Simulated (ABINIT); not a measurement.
**PtRh: equation of state with PBE**

Crystal: PtRh.

```
CELL_PARAMETERS angstrom
0.00000 2.43486 2.43486
2.43486 0.00000 2.43486
2.43486 2.43486 0.00000
ATOMIC_POSITIONS crystal
Rh 0.50000 0.50000 0.50000
Pt 0.00000 0.00000 0.00000
```

The cell was built by a generator and needn't be a form met in nature.

```json
{
  "Program": "ABINIT 10.8.3 (patched build)",
  "Task": "equation of state",
  "Functional": "PBE",
  "Potentials or basis": "JTH PAW PBE v2.0",
  "Cutoff": "435 eV",
  "k mesh": "9 × 9 × 9",
  "Occupations": "fermi-dirac, width 0.05 eV",
  "Spin": "no spin polarisation"
}
```

* Equilibrium volume: outside the volumes run

Energy against volume, from the lowest point:
| volume (Å³/atom) | energy (meV/atom) |
| --- | --- |
| 13.569 | 590.65 |
| 13.858 | 450.19 |
| 14.146 | 328.81 |
| 14.435 | 224.82 |
| 14.724 | 136.39 |
| 15.012 | 61.86 |
| 15.301 | 0.00 |

Run time: 2.4 min on 1 thread of Arm Neoverse V1, with other jobs on the host, peak memory 0.14 GiB.

Caveat: the atomic spheres overlap. The run has no spin-orbit coupling, so splittings on Pt are missing.
